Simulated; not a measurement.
**Rb₂S: all-electron results**

```yaml
crystal:
  lattice:
    - [0.00000, 3.91402, 3.91402]
    - [3.91402, 0.00000, 3.91402]
    - [3.91402, 3.91402, 0.00000]
  atoms:
    - { symbol: S, position: [0.00000, 0.00000, 0.00000] }
    - { symbol: Rb, position: [0.25000, 0.25000, 0.25000] }
    - { symbol: Rb, position: [0.75000, 0.75000, 0.75000] }
```

Atoms are numbered in the order listed.

The structure comes from a relaxation in the same program, started in the fluorite type, and has space group Fm-3m. Whether it is a known phase or the ground state wasn't checked.

All numbers are computed: DFT, PBE, all-electron LAPW, scalar-relativistic; DFT, PBE, PAW with the program's default frozen-core files, scalar-relativistic.

For LAPW: a Γ-centred 10×10×10 k mesh, Fermi–Dirac smearing of 0.05 eV, basis error target 0.5 meV/atom, no spin polarisation. PAW takes a cutoff of 420 eV at this cell. The runs share mesh, smearing and spin set-up. Values come from LAPW unless marked.

```json
{
 "Band gap": "1.97 eV, indirect from X (0.5, 0, 0.5) to Γ",
 "Smallest direct gap on the path": "2.31 eV",
 "Löwdin charges (with 0.17 e of the cell spilling out of the atomic basis, so their sizes and signs hang on that basis)": "S1 -1.27, Rb2 0.72 e",
 "Bader charges (from the PAW run)": "S1 -1.50, Rb2 +0.75 e",
 "Volume per atom": "39.97 Å³",
 "Pressure at this cell": "0.3 kbar"
}
```

Run times: of two timed runs behind this (inputs of 3 atoms), the shorter took 23 s of wall time and the longer 43 s, on one thread (processor not recorded). Launch command: `dft run input.yaml --threads 1 --pin off --max-ram 3072MiB --backend cpu --events-out ev --progress --plain --runs-dir out`. The program was a development build.
